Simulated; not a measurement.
A calculation with the unnamed code. Plane-wave DFT: natural occupations of the f shells on orthogonalised atomic orbitals at the end of the run, rising, by spin; atoms or cell relaxed as the task says.

```
cell
1.0
     4.0718    4.0718    0.0000
     4.0718   -4.0718    0.0000
     0.0000    0.0000   -9.2673
La Eu O I
3 1 4 4
Direct
  0.7536 0.7481 0.8783
  0.2543 0.2429 0.8790
  0.7483 0.2482 0.1225
  0.2462 0.7510 0.1234
  0.5028 0.4970 0.0024
  0.0031 0.9928 0.9980
  0.5022 0.9978 0.9993
  0.0017 0.4964 0.0001
  0.7480 0.7505 0.3229
  0.2534 0.2482 0.3211
  0.2569 0.7522 0.6778
  0.7520 0.2519 0.6817
```

Starting moments (μB): Eu 6; others 0.

cell charge: 0 e
spin: collinear
scf start: searched state
lower state search: off
functional: PBEsol
wave cutoff: 420 eV
k mesh: 4, 4, 2
k shift: 0, 0, 0 mesh steps
gaussian smearing: 0.02 eV
task: relax cell and atoms

```tsv
hubbard element	hubbard shell	hubbard u eff (eV)
Eu	f	7
```

Q: How are the f shells occupied at the end?

A: 

```json
{"shell atom": "4", "shell element": "Eu", "shell spin": "up", "shell occupation 1 (e)": "0.05", "shell occupation 2 (e)": "1", "shell occupation 3 (e)": "1", "shell occupation 4 (e)": "1", "shell occupation 5 (e)": "1", "shell occupation 6 (e)": "1", "shell occupation 7 (e)": "1"}
{"shell atom": "4", "shell element": "Eu", "shell spin": "down", "shell occupation 1 (e)": "0", "shell occupation 2 (e)": "0", "shell occupation 3 (e)": "0.01", "shell occupation 4 (e)": "0.01", "shell occupation 5 (e)": "0.01", "shell occupation 6 (e)": "0.01", "shell occupation 7 (e)": "0.02"}
```

Caveats: open f or d shells may hold a state above the lowest.

Cost: the PBEsol+U cell relaxation behind this (12 atoms in its input) needed 4.8 min of wall time on 8 threads of Arm Neoverse V2, with a peak memory of 2.2 GiB. Command: `dft run input.yaml --threads 8 --pin off --max-ram 14336MiB --backend cpu --events-out ev --progress --plain --runs-dir out`. The host was shared, so the time is rough. The program was a development build.
